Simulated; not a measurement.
Structure: an ordered 8-atom cell of InGaN2 on the wurtzite lattice (Pmn2_1), at its r2SCAN minimum. Space group Pmn2_1 (No. 31), orthorhombic; a = 3.348 Å, b = 5.892 Å, c = 5.409 Å in the conventional setting, 13.34 Å³ an atom. Ga is surrounded by 4 N at 1.93–2.00 Å; In is surrounded by 4 N at 2.13–2.17 Å; N is surrounded by 3 Ga at 1.98–2.00 Å and 1 In at 2.17 Å; N is surrounded by 1 Ga at 1.93 Å and 3 In at 2.13–2.15 Å.

```cif
data_structure
_symmetry_space_group_name_H-M 'Pmn2_1'
_symmetry_Int_Tables_number 31
_cell_length_a 3.3479
_cell_length_b 5.8922
_cell_length_c 5.4089
_cell_angle_alpha 90.000
_cell_angle_beta 90.000
_cell_angle_gamma 90.000
_cell_volume 106.70
loop_
_atom_site_label
_atom_site_type_symbol
_atom_site_symmetry_multiplicity
_atom_site_Wyckoff_symbol
_atom_site_fract_x
_atom_site_fract_y
_atom_site_fract_z
_atom_site_occupancy
Ga1 Ga 2 a 0.00000 0.08041 0.00349 1
In1 In 2 a 0.50000 0.59460 0.00274 1
N1 N 2 a 0.00000 0.05906 0.63749 1
N2 N 2 a 0.50000 0.60639 0.60628 1
```

The questions ask for values computed with a plane-wave code on this geometry. Values at 0 K without nuclear motion; no magnetic order is allowed, and the phase may be a hypothetical one.

Given (8×4×6 mesh): The PBE gap is direct at Γ: 0.46 eV.

(1) What does PBE+SOC give for the gap (8×4×6 mesh)?

(2) How does the gap change from PBE to r2SCAN (8×4×6)?

(3) Estimate the gap with HSE06 on 4×4×4.

(4) Estimate the gap with PBE0 on 4×4×4.

(5) Roughly how does the cost of the PBE0 run (4×4×4) compare with r2SCAN's (8×4×6)?

(6) Going by these computed values, what does each step up buy?

## Answers

(1) With PBE+SOC the gap is 0.46 eV and direct, at Γ. The gap differs by 0.00 eV from PBE's.

(2) r2SCAN gives a direct gap of 0.78 eV at Γ. The gap differs by +0.32 eV from PBE's.

(3) With HSE06 the gap is 1.54 eV and direct, at Γ. The gap differs by +1.08 eV from PBE's.

(4) The PBE0 gap is direct at Γ: 2.20 eV. The gap differs by +1.74 eV from PBE's.

(5) About 6 times as much (9 core-minutes against 90 core-seconds, on 4 threads of Arm Neoverse V1 (shared host)).

(6) r2SCAN covers 30 % of the step from PBE to HSE06, while HSE06 needs about 6 times r2SCAN's cost (on a coarser mesh). Spin-orbit coupling moves the least or the direct gap by up to 0.01 eV, so it can be left out where a tenth of an eV counts. All these functionals give a gap of the same kind, direct.

Only the levels marked +SOC include spin-orbit coupling.

The meshes of the hybrids are coarse, so their gaps aren't converged to the digits shown.
